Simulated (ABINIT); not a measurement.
# CrN (P-6m2) in ABINIT: further runs

Runs on CrN. Level: LDA+U. Tasks: single point.

Program: ABINIT 10.8.3 (patched build). These are calculated values, not measurements. Logs are shortened: lines on timing, memory, paths and dates and some standing lists are left out, and cuts for length are marked. The log counts tension as positive stress, the text compression.

### Step 1. Starting point

Symmetry: P-6m2, No. 187, hexagonal system. The conventional cell has a = 2.896 Å, b = 2.896 Å, c = 2.827 Å, α = 90.00°, β = 90.00°, γ = 120.00°. Around Cr (site symmetry -6m2) lie 6 N at 2.19 Å. N (site symmetry -6m2) is surrounded by 6 Cr at 2.19 Å.

The cell comes from a database or a generator and needn't be the stable form of this composition.

### Step 2. Single point, LDA+U, collinear spin, ferromagnetic start

Input file run.abi:

```
# Pseudopotentials
pp_dirpath "./"
pseudos "Cr.LDA_PW-JTH.xml, N.LDA_PW-JTH.xml"

# Structure
acell 3*1.0
rprim
     5.4731145074     0.0000000000     0.0000000000
    -2.7365572443     4.7398561924     0.0000000000
     0.0000000000     0.0000000000     5.3414886011
ntypat 2
znucl 24 7
natom 2
typat 1 2
xred
     0.0000000000     0.0000000000     0.0000000000
     0.6666666667     0.3333333333     0.5000000000

# Plane-wave basis
ecut 25.0
pawecutdg 47.0

# k points
kptopt 1
ngkpt 7 7 7
nshiftk 1
shiftk 0.0 0.0 0.0

# Exchange and correlation
ixc 7

# Bands and occupations
nband 15
occopt 7
tsmear 0.05 eV

# Spin
nsppol 2
spinat
     0.0000000000     0.0000000000     3.0000000000
     0.0000000000     0.0000000000     0.0000000000
spinmagntarget 1.0

# DFT+U
usepawu 1
lpawu 2 -1
upawu 3.0 0.0 eV
jpawu 0.0 0.0 eV

# SCF cycle
nstep 100
tolvrs 1.0e-9

# Output
iomode 3
prtwf 0
prtden 0
prteig 0
prtebands 0
```

Potentials or basis: JTH PAW LDA v2.0.

On the command line:

```console
> abinit run.abi > log 2>&1
```

run.abo:

```text
.Version 10.8.3 of ABINIT
 Symmetries : space group P-6 m 2 (#187); Bravais hP (primitive hexag.)
================================================================================
 Values of the parameters that define the memory need of the present run
     intxc =       0    ionmov =       0      iscf =      17    lmnmax =      18
     lnmax =       6     mgfft =      27  mpssoang =       3    mqgrid =    3001
     natom =       2  nloc_mem =       2    nspden =       2   nspinor =       1
    nsppol =       2      nsym =      12    n1xccc =       1    ntypat =       2
    occopt =       7   xclevel =       1
       mpw =         839          nfft =       19683          nkpt =          32
 PAW method is used; the additional fine FFT grid is defined by:
   mgfftf=        36    nfftf =     46656
================================================================================
================================================================================

--------------------------------------------------------------------------------
------------- Echo of variables that govern the present computation ------------
--------------------------------------------------------------------------------
 -outvars: echo values of preprocessed input variables --------
            acell      1.0000000000E+00  1.0000000000E+00  1.0000000000E+00 Bohr
              amu      5.19961000E+01  1.40067400E+01
             ecut      2.50000000E+01 Hartree
              ixc           7
         kptrlatt        7    0    0      0    7    0      0    0    7
          kptrlen      3.73904202E+01
            lpawu           2      -1
            natom           2
            nband          15
            ngfft          27      27      27
          ngfftdg          36      36      36
             nkpt          32
           nspden           2
           nsppol           2
            nstep         100
             nsym          12
           ntypat           2
           occopt           7
        pawecutdg      4.70000000E+01 Hartree
           prtden           0
        prtebands           0
           prteig           0
            prtwf           0
            rprim      5.4731145074E+00  0.0000000000E+00  0.0000000000E+00
                      -2.7365572443E+00  4.7398561924E+00  0.0000000000E+00
                       0.0000000000E+00  0.0000000000E+00  5.3414886011E+00
          spgroup         187
           spinat      0.0000000000E+00  0.0000000000E+00  3.0000000000E+00
                       0.0000000000E+00  0.0000000000E+00  0.0000000000E+00
   spinmagntarget      1.00000000E+00
           tolvrs      1.00000000E-09
           tsmear      1.83746611E-03 Hartree
            typat      1  2
            upawu      1.10247967E-01  0.00000000E+00 Hartree
          usepawu           1
           useylm           1
           xangst      0.0000000000E+00  0.0000000000E+00  0.0000000000E+00
                       1.4481237357E+00  8.3607462609E-01  1.4132970190E+00
            xcart      0.0000000000E+00  0.0000000000E+00  0.0000000000E+00
                       2.7365572568E+00  1.5799520641E+00  2.6707443006E+00
             xred      0.0000000000E+00  0.0000000000E+00  0.0000000000E+00
                       6.6666666667E-01  3.3333333333E-01  5.0000000000E-01
            znucl       24.00000    7.00000

================================================================================

 chkinp: Checking input parameters for consistency.

================================================================================
== DATASET  1 ==================================================================

--- !DatasetInfo
iteration_state: {dtset: 1, }
dimensions: {natom: 2, nkpt: 32, mband: 15, nsppol: 2, nspinor: 1, nspden: 2, mpw: 839, }
cutoff_energies: {ecut:  25.0, pawecutdg:  47.0, }
electrons: {nelect:   1.90000000E+01, charge:   0.00000000E+00, occopt:   7.00000000E+00, tsmear:   1.83746611E-03, }
meta: {optdriver: 0, ionmov: 0, optcell: 0, iscf: 17, paral_kgb: 0, }
...

 Exchange-correlation functional for the present dataset will be:
  LDA: Perdew-Wang 92 LSD fit to Ceperley-Alder data - ixc=7
  J.P.Perdew and Y.Wang, PRB 45, 13244 (1992)

 Real(R)+Recip(G) space primitive vectors, cartesian coordinates (Bohr,Bohr^-1):
 R(1)=  5.4731145  0.0000000  0.0000000  G(1)=  0.1827113  0.1054884  0.0000000
 R(2)= -2.7365572  4.7398562  0.0000000  G(2)=  0.0000000  0.2109769  0.0000000
 R(3)=  0.0000000  0.0000000  5.3414886  G(3)=  0.0000000  0.0000000  0.1872137
 Unit cell volume ucvol=  1.3856770E+02 bohr^3
[... 108 lines left out ...]
 ------------------------------------------------------------------------------------------------------------
  Sum:                 7.736355     6.694477     14.430832     1.041877
 Total magnetization (from the atomic spheres):                1.041877
 Total magnetization (exact up - dn):                          0.999994

 ---------- DFT+U DATA ---------------------------------------------------

 ====== For Atom     1, occupations for correlated orbitals. lpawu =   2

 Atom   1. Occ. for lpawu and for spin  1 =   2.43452
 Atom   1. Occ. for lpawu and for spin  2 =   1.19981
 => On atom   1,  local Mag. for lpawu is       -1.234707

 == Occupation matrix for correlated orbitals:

 Occupation matrix for spin  1
     0.69743    0.00000    0.00000    0.00000    0.00000
     0.00000    0.40513    0.00000    0.00000    0.00000
     0.00000    0.00000    0.22940    0.00000    0.00000
     0.00000    0.00000    0.00000    0.40513    0.00000
     0.00000    0.00000    0.00000    0.00000    0.69743

 Occupation matrix for spin  2
     0.15486    0.00000    0.00000    0.00000    0.00000
     0.00000    0.15075    0.00000    0.00000    0.00000
     0.00000    0.00000    0.58859    0.00000    0.00000
     0.00000    0.00000    0.00000    0.15075    0.00000
     0.00000    0.00000    0.00000    0.00000    0.15486

================================================================================

 ----iterations are completed or convergence reached----

 Mean square residual over all n,k,spin=   44.896E-09; max=  41.461E-06
 reduced coordinates (array xred) for    2 atoms
       0.000000000000      0.000000000000      0.000000000000
       0.666666666667      0.333333333333      0.500000000000
 rms dE/dt=  5.6283E-26; max dE/dt=  0.0000E+00; dE/dt below (all hartree)
    1      -0.000000000000      0.000000000000      0.000000000000
    2       0.000000000000      0.000000000000      0.000000000000

 cartesian coordinates (angstrom) at end:
    1      0.00000000000000     0.00000000000000     0.00000000000000
    2      1.44812373566500     0.83607462609131     1.41329701904134

 cartesian forces (hartree/bohr) at end:
    1      0.00000000000000     0.00000000000000    -0.00000000000000
    2     -0.00000000000000    -0.00000000000000    -0.00000000000000
 frms,max,avg= 8.3964036E-27 1.2594605E-26   0.000E+00  0.000E+00  0.000E+00 h/b

 cartesian forces (eV/Angstrom) at end:
    1      0.00000000000000     0.00000000000000    -0.00000000000000
    2     -0.00000000000000    -0.00000000000000    -0.00000000000000
 frms,max,avg= 4.3176043E-25 6.4764065E-25   0.000E+00  0.000E+00  0.000E+00 e/A
 length scales=  1.000000000000  1.000000000000  1.000000000000 bohr
              =  0.529177210544  0.529177210544  0.529177210544 angstroms
 Fermi (or HOMO) energy (hartree) =   0.33218   Average Vxc (hartree)=  -0.46563
 Magnetization (Bohr magneton)=  1.00000000E+00
 Total spin up =  1.00000000E+01   Total spin down =  9.00000000E+00
 Eigenvalues (hartree) for nkpt=  32  k points, SPIN UP:
 kpt#   1, nband= 15, wtk=  0.00292, kpt=  0.0000  0.0000  0.0000 (reduced coord)
  -2.34737   -1.30282   -1.30282   -1.29970   -0.27477    0.17875    0.17875    0.22558
   0.25531    0.30780    0.30780    0.36859    0.36859    0.45979    0.82662
      occupation numbers for kpt#   1
   1.00000    1.00000    1.00000    1.00000    1.00000    1.00000    1.00000    1.00000
   1.00000    0.99995    0.99995    0.00000    0.00000    0.00000    0.00000
 prteigrs : prtvol=0 or 1, do not print more k-points.

 Eigenvalues (hartree) for nkpt=  32  k points, SPIN DOWN:
 kpt#   1, nband= 15, wtk=  0.00292, kpt=  0.0000  0.0000  0.0000 (reduced coord)
  -2.29889   -1.27907   -1.24175   -1.24175   -0.28490    0.20700    0.21685    0.21685
   0.24079    0.37822    0.37822    0.42106    0.42106    0.46055    0.82511
      occupation numbers for kpt#   1
   1.00000    1.00000    1.00000    1.00000    1.00000    1.00000    1.00000    1.00000
   1.00000    0.00000    0.00000    0.00000    0.00000    0.00000    0.00000
 prteigrs : prtvol=0 or 1, do not print more k-points.

--- !EnergyTerms
iteration_state     : {dtset: 1, }
comment             : Components of total free energy in Hartree
kinetic             :  2.04887068698779E+01
hartree             :  1.99551203033280E+01
xc                  : -7.15186974103657E+00
Ewald energy        : -7.06541909529555E+01
psp_core            :  4.06656763459977E+00
local_psp           : -5.99431647606281E+01
PAW spherical_terms : -4.21011314261421E+00
internal            : -9.74489437894287E+01
'-kT*entropy'       : -1.66902802665441E-05
total_energy        : -9.74489604797089E+01
total_energy_eV     : -2.65172130288270E+03
...

--- !EnergyTermsDC
iteration_state     : {dtset: 1, }
comment             : '"Double-counting" decomposition of free energy'
band_energy         : -1.10325707683984E+01
Ewald energy        : -7.06541909529555E+01
psp_core            :  4.06656763459977E+00
xc_dc               : -1.80752892297457E+01
PAW spherical_terms : -1.75346677141484E+00
internal            : -9.74489500879147E+01
'-kT*entropy'       : -1.66902802665441E-05
total_energy_dc     : -9.74489667781950E+01
total_energy_dc_eV  : -2.65172147427323E+03
...

--- !EnergyTermsWithPAWCore
iteration_state     : {dtset: 1, }
comment             : 'Components of total free energy, including PAW core contributions'
Total energy        : -1.10314922104668E+03
Total energy DC     : -1.10314922734517E+03
Total energy (eV)   : -3.00182195408544E+04
Total energy DC (eV): -3.00182197122449E+04
...

 Cartesian components of stress tensor (hartree/bohr^3)
  sigma(1 1)=  1.42091660E-03  sigma(3 2)=  0.00000000E+00
  sigma(2 2)=  1.42091672E-03  sigma(3 1)=  0.00000000E+00
  sigma(3 3)=  2.17703897E-03  sigma(2 1)= -6.10187030E-11

-Cartesian components of stress tensor (GPa)         [Pressure= -4.9220E+01 GPa]
- sigma(1 1)=  4.18048097E+01  sigma(3 2)=  0.00000000E+00
- sigma(2 2)=  4.18048131E+01  sigma(3 1)=  0.00000000E+00
- sigma(3 3)=  6.40506977E+01  sigma(2 1)= -1.79523222E-06

== END DATASET(S) ==============================================================
================================================================================

 -outvars: echo values of variables after computation  --------
            acell      1.0000000000E+00  1.0000000000E+00  1.0000000000E+00 Bohr
           etotal     -9.7448966778E+01
            fcart      1.2594605433E-26  7.2714988259E-27 -0.0000000000E+00
                      -1.2594605433E-26 -7.2714988259E-27 -0.0000000000E+00
            rprim      5.4731145074E+00  0.0000000000E+00  0.0000000000E+00
                      -2.7365572443E+00  4.7398561924E+00  0.0000000000E+00
                       0.0000000000E+00  0.0000000000E+00  5.3414886011E+00
           strten      1.4209166014E-03  1.4209167161E-03  2.1770389653E-03
                       0.0000000000E+00  0.0000000000E+00 -6.1018702956E-11
           xangst      0.0000000000E+00  0.0000000000E+00  0.0000000000E+00
                       1.4481237357E+00  8.3607462609E-01  1.4132970190E+00
             xred      0.0000000000E+00  0.0000000000E+00  0.0000000000E+00
                       6.6666666667E-01  3.3333333333E-01  5.0000000000E-01
 Calculation completed.
```

Wall time 34 s (1 thread of Arm Neoverse V2, shared host); peak memory 0.1 GiB.

Results:

```yaml
Free_energy: -2651.7215 eV
Net_moment: 1.00 μB per cell
Site_moments: Cr +1.24; N -0.20 μB
Valence_electrons_inside_the_program's_atomic_spheres: Cr 11.96; N 2.47
```

Eigenvalues of the final occupation matrices:
| site | spin | trace | eigenvalues |
| --- | --- | --- | --- |
| atom 1 | 1 | 2.43 | 0.23 0.41 0.41 0.70 0.70 |
| atom 1 | 2 | 1.20 | 0.15 0.15 0.15 0.15 0.59 |

Caveat: the cutoff is too short for stress, so the log's stress isn't used; the moment is held away from its start; the total moment is fixed, so each spin has its own Fermi level; a cell with one magnetic atom can't hold antiferromagnetic order, which such compounds often take.

(Part 1 of 2 ends here.)
